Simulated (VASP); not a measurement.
# Ti₆O₁₁: nudged elastic band

Ti₆O₁₁, defect, 17 atoms in the cell. PBE, nudged elastic band; PAW potentials Ti_sv, O (PBE set).

Path: a O atom hops into a neighbouring O vacancy; Moving images: 3; Charge of the cell: 2.

## Input

INCAR.step1:
```
ALGO = Normal
EDIFF = 1E-6
EDIFFG = -0.02
ENCUT = 400
IBRION = 2
ISIF = 2
ISMEAR = 0
ISYM = 0
KPAR = 6
LASPH = True
LCHARG = False
LREAL = False
LWAVE = False
NELECT = 136.0
NELM = 100
NSW = 100
POTIM = 0.5
PREC = Normal
SIGMA = 0.05
```

INCAR.step3, as INCAR.step1 but for:
```
- EDIFFG = -0.02
- IBRION = 2
- ISIF = 2
- KPAR = 6
- POTIM = 0.5
+ EDIFFG = -0.05
+ IBRION = 1
+ IMAGES = 3
+ KPAR = 2
+ POTIM = 0.3
+ SPRING = -5
```

KPOINTS:
```
k-points
0
Gamma
  3 3 2
```

00/POSCAR:
```
Ti6O11
1.0
    4.5998373239      0.0000000000      0.0000000000
    0.0000000000      4.5998373239      0.0000000000
    0.0000000000      0.0000000000      8.8776406800
Ti O
6 11
Direct
    0.9508853254      0.9508850457      0.1666668622
    0.0099044971      0.0099048766      0.4998663755
    0.0099043595      0.0099048636      0.8334672398
    0.5253726886      0.5253727917      0.9788261047
    0.5253727828      0.5253727894      0.3545071374
    0.4852007583      0.4852015948      0.6666666703
    0.3085639485      0.3085637766      0.4948810158
    0.3085639293      0.3085637177      0.8384517217
    0.1955260709      0.8012180278      0.0066415225
    0.1955261264      0.8012180941      0.3266922065
    0.1992893128      0.8093194005      0.6666665085
    0.8012181756      0.1955259479      0.0066415005
    0.8012181890      0.1955259747      0.3266922403
    0.8093196507      0.1992892408      0.6666665100
    0.6682475964      0.6682473778      0.1666668000
    0.7007827276      0.7007826398      0.5072028333
    0.7007825412      0.7007825204      0.8261300841
```

01/POSCAR:
```
Ti6O11
1.0
    4.5998373239      0.0000000000      0.0000000000
    0.0000000000      4.5998373239      0.0000000000
    0.0000000000      0.0000000000      8.8776406800
Ti O
6 11
Direct
    0.9803535196      0.9801186931      0.1666653313
    0.0106931888      0.0106086589      0.4999559493
    0.0106932050      0.0106085877      0.8333782687
    0.5160176905      0.5161181350      0.9733927620
    0.5160207128      0.5161212167      0.3599333142
    0.4996024588      0.4996764912      0.6666478369
    0.3115357506      0.3115352325      0.4989653608
    0.3115349317      0.3115343583      0.8343686123
    0.2010988843      0.8094051584      0.0053709547
    0.2011005729      0.8094041801      0.3279622825
    0.2032328555      0.8135202275      0.6666554020
    0.8094064910      0.2010974674      0.0053802263
    0.8094054686      0.2010991452      0.3279530209
    0.8135184323      0.2032346545      0.6666554443
    0.5907424330      0.5908750068      0.1667150084
    0.7053606685      0.7053603343      0.5044424422
    0.7053614163      0.7053611325      0.8288911162
```

02/POSCAR:
```
Ti6O11
1.0
    4.5998373239      0.0000000000      0.0000000000
    0.0000000000      4.5998373239      0.0000000000
    0.0000000000      0.0000000000      8.8776406800
Ti O
6 11
Direct
    1.0136850894      1.0093359009      0.1666782742
    0.0123782386      0.0106428008      0.5000837813
    0.0123783309      0.0106427354      0.8332503368
    0.5106035249      0.5124175783      0.9702802169
    0.5106033490      0.5124176056      0.3630533970
    0.5108462042      0.5121748603      0.6666908380
    0.3140698272      0.3140636706      0.5020195120
    0.3140713027      0.3140651020      0.8313129822
    0.2065923489      0.8164286671      0.0046488954
    0.2065915343      0.8164294893      0.3286842691
    0.2063137093      0.8167072906      0.6666499098
    0.8164351055      0.2065859002      0.0048150577
    0.8164358305      0.2065851541      0.3285181487
    0.8166972253      0.2063238404      0.6666517400
    0.5100638269      0.5129571191      0.1666633553
    0.7089574034      0.7089512387      0.5020195683
    0.7089558289      0.7089497267      0.8313130504
```

03/POSCAR:
```
Ti6O11
1.0
    4.5998373239      0.0000000000      0.0000000000
    0.0000000000      4.5998373239      0.0000000000
    0.0000000000      0.0000000000      8.8776406800
Ti O
6 11
Direct
    1.0429023077      1.0426674362      0.1666670333
    0.0124122925      0.0123279497      0.4999547686
    0.0124125531      0.0123277733      0.8333770917
    0.5068999778      0.5070002734      0.9733999983
    0.5069027560      0.5070033575      0.3599405291
    0.5233445607      0.5234186022      0.6666849848
    0.3176599529      0.3176596410      0.5044423167
    0.3176606664      0.3176602715      0.8288909744
    0.2136168678      0.8219204529      0.0053711322
    0.2136158334      0.8219221180      0.3279624790
    0.2095007642      0.8197881501      0.6666785267
    0.8219218683      0.2136155132      0.0053804112
    0.8219235040      0.2136145056      0.3279532067
    0.8197863982      0.2095026439      0.6666784302
    0.4321459626      0.4322785723      0.1666185948
    0.7114865415      0.7114860306      0.4989648012
    0.7114858730      0.7114853887      0.8343680545
```

04/POSCAR:
```
Ti6O11
1.0
    4.5998373239      0.0000000000      0.0000000000
    0.0000000000      4.5998373239      0.0000000000
    0.0000000000      0.0000000000      8.8776406800
Ti O
6 11
Direct
    1.0721359911      1.0721356081      0.1666661038
    0.0131159705      0.0131167651      0.4998658496
    0.0131163661      0.0131165132      0.8334667218
    0.4976484865      0.4976482630      0.9788261795
    0.4976480388      0.4976482638      0.3545071636
    0.5378194568      0.5378203140      0.6666669274
    0.3222384513      0.3222384043      0.5072033099
    0.3222384694      0.3222383221      0.8261305324
    0.2218029995      0.8274949338      0.0066412153
    0.2218029303      0.8274948918      0.3266919427
    0.2137015843      0.8237317012      0.6666668129
    0.8274950664      0.2218028139      0.0066412119
    0.8274950030      0.2218027959      0.3266919520
    0.8237317964      0.2137014425      0.6666668173
    0.3547735531      0.3547734110      0.1666666651
    0.7144572512      0.7144571056      0.4948816141
    0.7144572653      0.7144571306      0.8384523139
```

POSCAR.step1:
```
Ti6O11
1.0
    4.5998373239      0.0000000000      0.0000000000
    0.0000000000      4.5998373239      0.0000000000
    0.0000000000      0.0000000000      8.8776406800
Ti O
6 11
Direct
    0.0000000000      0.0000000000      0.1666666667
    0.0000000000      0.0000000000      0.5000000000
    0.0000000000      0.0000000000      0.8333333333
    0.5000000000      0.5000000000      0.0000000000
    0.5000000000      0.5000000000      0.3333333333
    0.5000000000      0.5000000000      0.6666666667
    0.3043213200      0.3043213200      0.5000000000
    0.3043213200      0.3043213200      0.8333333333
    0.1956786800      0.8043213200      0.0000000000
    0.1956786800      0.8043213200      0.3333333333
    0.1956786800      0.8043213200      0.6666666667
    0.8043213200      0.1956786800      0.0000000000
    0.8043213200      0.1956786800      0.3333333333
    0.8043213200      0.1956786800      0.6666666667
    0.6956786800      0.6956786800      0.1666666667
    0.6956786800      0.6956786800      0.5000000000
    0.6956786800      0.6956786800      0.8333333333
```

POSCAR.step2:
```
Ti6O11
1.0
    4.5998373239      0.0000000000      0.0000000000
    0.0000000000      4.5998373239      0.0000000000
    0.0000000000      0.0000000000      8.8776406800
Ti O
6 11
Direct
    0.0000000000      0.0000000000      0.1666666667
    0.0000000000      0.0000000000      0.5000000000
    0.0000000000      0.0000000000      0.8333333333
    0.5000000000      0.5000000000      0.0000000000
    0.5000000000      0.5000000000      0.3333333333
    0.5000000000      0.5000000000      0.6666666667
    0.3043213200      0.3043213200      0.5000000000
    0.3043213200      0.3043213200      0.8333333333
    0.1956786800      0.8043213200      0.0000000000
    0.1956786800      0.8043213200      0.3333333333
    0.1956786800      0.8043213200      0.6666666667
    0.8043213200      0.1956786800      0.0000000000
    0.8043213200      0.1956786800      0.3333333333
    0.8043213200      0.1956786800      0.6666666667
    0.3043213200      0.3043213200      0.1666666667
    0.6956786800      0.6956786800      0.5000000000
    0.6956786800      0.6956786800      0.8333333333
```

Commands (each step's output is kept before the next begins):
```
cat potpaw_PBE.64/Ti_sv/POTCAR potpaw_PBE.64/O/POTCAR > POTCAR
cp INCAR.step1 INCAR
cp POSCAR.step1 POSCAR
mpirun -np 6 vasp_std > vasp.out
cp POSCAR.step2 POSCAR
mpirun -np 6 vasp_std > vasp.out
# 00 and 04 hold the relaxed ends, the second shifted as a whole so that the mean position stays; the images between are interpolated (pair-distance (IDPP))
cp INCAR.step3 INCAR
mpirun -np 6 vasp_std > vasp.out
```

## Result

- Barrier (eV): 2.445
- Barrier of the reverse step (eV): 2.445
- Energy of the second end over the first (eV): 0.000
- Top of the path (share of its length): 0.50
- Length of the path (Å): 2.94
- Steps of the band: 15
- Ionic steps, all stages: 59
- Electronic steps, all stages: 778

Energy along the relaxed band:

| Image | Distance along the path (Å) | Energy above the first end (eV) | Slope along the path (eV/Å) | Largest force across the path (eV/Å) |
|---|---|---|---|---|
| 0 | 0.000 | 0.000 | relaxed end |  |
| 1 | 0.735 | 1.254 | 3.117 | 0.044 |
| 2 | 1.471 | 2.445 | 0.002 | 0.015 |
| 3 | 2.207 | 1.254 | -3.116 | 0.043 |
| 4 | 2.942 | -0.000 | relaxed end |  |

The cell is TiO2 (18 atoms) with one O atom missing.

The two ends have the same energy within 0.01 eV.

Limits: the cell holds 17 atoms, so the vacancy or interstitial meets its own images and the barrier isn't that of a lone defect; the cell is charged against a uniform background; the barrier compares two equally charged cells; the middle image stays on the straight, symmetric line between the sites; a way around it wasn't tried.

VASP 6.6.1 took 582 s on 6 cores (Intel Xeon Platinum 8559C (Emerald Rapids)), a shared host.
